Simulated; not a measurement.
A 6-atom cell of CaMgF4 built on the fluorite structure (relaxed group P4/mmm): a relaxation of cell and atoms (r2SCAN). It starts from the PBE minimum.

The input:
```yaml
crystal:
  lattice:
    - [3.7083300248, 0.0, 0.0]
    - [0.0, 3.7083300248, 0.0]
    - [0.0, 0.0, 5.3156238883]
  atoms:
    - { symbol: Mg, position: [0.0, 0.0, 0.0] }
    - { symbol: F, position: [0.0, 0.5, 0.766474415] }
    - { symbol: F, position: [0.0, 0.5, 0.233525585] }
    - { symbol: Ca, position: [0.5, 0.5, 0.5] }
    - { symbol: F, position: [0.5, 0.0, 0.233525585] }
    - { symbol: F, position: [0.5, 0.0, 0.766474415] }
kpoints:
  mp_grid: { grid: [6, 6, 4] }
hamiltonian:
  xc: r2scan
scf:
  occupations: { method: fermi_dirac, width: 0.02 }
relax:
  f_tol: 0.005
  cell: {}
```

Command: `dft run input.yaml --threads 2 --pin off --max-ram 20275MiB --backend cpu --events-out ev --progress --plain --runs-dir out`.

**Question.** It took 15 s on 2 threads of AMD EPYC 7R13 Processor (Zen 3) (shared host), load about 6.0 per core. What peak of host memory did it reach?

**Answer.** About 0.75 GiB.

What the program printed (shortened):
```
Functional definition: r2SCAN
Crystal: 6 atoms, lattice volume = 73.099 Å³
Basis set: ecut = 500 eV, 1875 PW (Γ)
Bands: 30, of which v1, the nominal top of the filled ones, is band 24 counted from 1 (23 counted from 0)
Symmetry: 16 space group operations
Space group: P4/mmm (ITA 123)
k-points: 30 of 144
relax step 1: F+E_penalty+E_count = -6998.95375529 eV  max|allowed force component| = 1.770e-2 eV/Å  Δτ_max = 0.0000 Å  P = -3.862 GPa  Ω = 73.099 Å³
relax step 2: F+E_penalty+E_count = -6998.98664948 eV  max|allowed force component| = 9.438e-2 eV/Å  Δτ_max = 0.0039 Å  P = -1.412 GPa  Ω = 71.158 Å³
relax step 3: F+E_penalty+E_count = -6998.99324452 eV  max|allowed force component| = 6.778e-2 eV/Å  Δτ_max = 0.0138 Å  P = +0.211 GPa  Ω = 69.912 Å³
relax step 4: F+E_penalty+E_count = -6998.99390447 eV  max|allowed force component| = 6.326e-3 eV/Å  Δτ_max = 0.0055 Å  P = +0.018 GPa  Ω = 70.074 Å³
relax step 5: F+E_penalty+E_count = -6998.99390418 eV  max|allowed force component| = 1.779e-4 eV/Å  Δτ_max = 0.0004 Å  P = -0.000 GPa  Ω = 70.085 Å³
relax step 6: F+E_penalty+E_count = -6998.99130413 eV  max|allowed force component| = 1.718e-4 eV/Å  Δτ_max = 0.0000 Å  P = +0.037 GPa  Ω = 70.085 Å³  (SCF on a basis re-selected at this cell)
Free energy (F): -6998.991304 eV
Fermi energy:    6.846091 eV
--- Per-component energies (eV) ---
  E_band       = -616.324382
  E_kinetic    = 1194.536854
  E_local      = -4300.121579
  E_nonlocal   = 449.532521
  E_hartree    = 1540.208641
  E_xc         = -485.317032
  E_vxc        = -704.363772
  E_paw        = -1973.805516
  E_vpaw       = -384.943202
  E_vtau       = 48.613181
  E_ewald      = -3423.657002
  E_core_change = -0.372440
--- Forces (eV/Å), atoms counted from 1 ---
  atom   1  Mg      0.00000      0.00000      0.00000
  atom   2  F       0.00000      0.00000    -0.00017
  atom   3  F       0.00000      0.00000      0.00017
  atom   4  Ca      0.00000      0.00000      0.00000
  atom   5  F       0.00000      0.00000      0.00017
  atom   6  F       0.00000      0.00000    -0.00017
--- Stress (GPa, compression-positive) ---
        0.033981       0.000000       0.000000
        0.000000       0.033981       0.000000
        0.000000       0.000000       0.043354
  P = ⅓ Tr σ = 0.0371 GPa (0.371 kbar)
--- Relaxed structure (5 steps of the walk, 5 accepted, 1 SCFs on fresh bases) ---
  F+E_penalty+E_count = -6998.99130413 eV   max|allowed force component| = 1.718e-4 eV/Å
  cell:  # Å, volume = 70.0851 Å³
    - [3.654044, 0.000000, 0.000000]
    - [0.000000, 3.654044, 0.000000]
    - [0.000000, 0.000000, 5.249018]
  atoms:
    - { symbol: Mg, position: [0.000000, 0.000000, 0.000000] }
    - { symbol: F, position: [0.000000, 0.500000, 0.767378] }
    - { symbol: F, position: [0.000000, 0.500000, 0.232622] }
    - { symbol: Ca, position: [0.500000, 0.500000, 0.500000] }
    - { symbol: F, position: [0.500000, 0.000000, 0.232622] }
    - { symbol: F, position: [0.500000, 0.000000, 0.767378] }
```

The walk took 5 steps and changed the volume by -4.1 %. The last SCF, on a fresh basis, lies 6.3 meV an atom below the first. Final cell: the symmetry is P4/mmm (No. 123, tetragonal); conventional cell a = 3.654 Å, c = 5.249 Å, 11.68 Å³ an atom. Around Mg lie 8 F at 2.20 Å; around F lie 2 Mg at 2.20 Å and 2 Ca at 2.30 Å; around Ca lie 8 F at 2.30 Å.

No spin polarisation. The prototype was imposed, so other structures may be more stable.
